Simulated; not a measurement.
Ribbons are cut from the relaxed MgO monolayer (P-6m2, bond 1.91 Å, gap on the mesh 3.38 eV); N counts dimer lines (armchair) or zigzag chains, and the edge energy is per length, the mean of both edges over the sheet.

Level of theory: DFT PBE, scalar-relativistic, plane waves, PAW.

Cutoff 420 eV, Gaussian smearing of 0.05 eV, energies at zero smearing, symmetry of each start kept, collinear spin where a moment is listed.

```json
{"start": "zigzag, N = 4, edge spins started parallel*", "atoms": "8", "k mesh": "1×1×16", "edge energy (eV/Å)": "0.199", "period (Å)": "3.849", "gap on the mesh (eV)": "3.03", "size of the moment (μB per cell)": "0.00"}
{"start": "zigzag, N = 4*", "atoms": "8", "k mesh": "1×1×16", "edge energy (eV/Å)": "0.199", "period (Å)": "3.849", "gap on the mesh (eV)": "3.03", "size of the moment (μB per cell)": "-"}
{"start": "armchair, N = 6", "atoms": "12", "k mesh": "1×1×6", "edge energy (eV/Å)": "0.401", "period (Å)": "5.737", "gap on the mesh (eV)": "2.39", "size of the moment (μB per cell)": "-"}
```

A dash: not computed, or not clear enough to read.

* ends far from its start.

Edges run without spin may have a lower magnetic state.

Cost: 3 runs of about 43 core-minutes in all, on Arm Neoverse V1 (shared hosts).